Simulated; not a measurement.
The calculation used DFT PBE, scalar-relativistic, plane waves, PAW. All cells share a 420 eV cutoff and Γ-centred k meshes spaced at most about 0.3 Å⁻¹ (about 0.25 or finer for metals, 2π included). No spin polarisation in the final relaxations.

These are static total energies at zero pressure. All come from trial cells, and lower structures may exist.

Question: These unrelaxed guesses for BiAsSe are each relaxed within their symmetry. Order them by the energy at which they end, lowest first.
A.

```
Bi As Se
1.0
     3.99535    0.00000    0.00000
    -1.99768    3.46008    0.00000
     0.00000    0.00000    6.64271
Bi As Se
1 1 1
Direct
  0.00000 0.00000 0.23411
  0.66667 0.33333 0.01251
  0.33333 0.66667 0.75338
```

B.

```
Bi As Se
1.0
     4.58373    0.00000    0.00000
    -2.29186    3.96962    0.00000
     0.00000    0.00000    4.61731
Bi As Se
1 1 1
Cartesian
  2.2919 1.3232 0.1535
  0.0000 2.6464 4.4772
  0.0000 2.6464 2.0097
```

C.

```
Bi As Se
1.0
     4.73042    0.00000    0.00000
     0.00000    4.73042    0.00000
     0.00000    0.00000    3.79441
Bi As Se
1 1 1
Direct
  0.00000 0.00000 0.60411
  0.50000 0.50000 0.13724
  0.50000 0.50000 0.78015
```

D.

```
Bi As Se
1.0
     4.57006    0.00000    0.00000
    -2.28503    3.95779    0.00000
     0.00000    0.00000    9.21282
Bi As Se
2 2 2
Direct
  0.00000 0.00000 0.50000
  0.00000 0.00000 0.00000
  0.66667 0.33333 0.25000
  0.33333 0.66667 0.75000
  0.33333 0.66667 0.25000
  0.66667 0.33333 0.75000
```

Answer: C (ends in P4mm, 0 meV/atom), B (ends in P3m1, 31 meV/atom), A (ends in P3m1, 52 meV/atom), D (ends in P6_3/mmc, 246 meV/atom). Even the lowest end lies +0.07 eV/atom against the elements.

Weakly bound directions are ill-defined at this level, which has no dispersion term (P3m1 at 36.7 Å³/atom, P3m1 at 26.7 Å³/atom), and this can change margins and order among such cells. These runs have no spin–orbit coupling, which can matter for Bi. Cells relaxed within their symmetry can be saddle points. Some candidate types were left out of the draw beforehand, so a known form may be missing.

Cost: 4 of the runs behind this (PBE cell relaxation; inputs of 3 to 6 atoms) needed 2.4 to 4.6 min of wall time each, on one thread of Intel Xeon at 2.7 GHz. Launch command: `dft run input.yaml --threads 1 --pin off --max-ram 2560MiB --backend cpu --events-out ev --progress --plain --runs-dir out`. The hosts were shared, so the times are rough. The program was a development build.
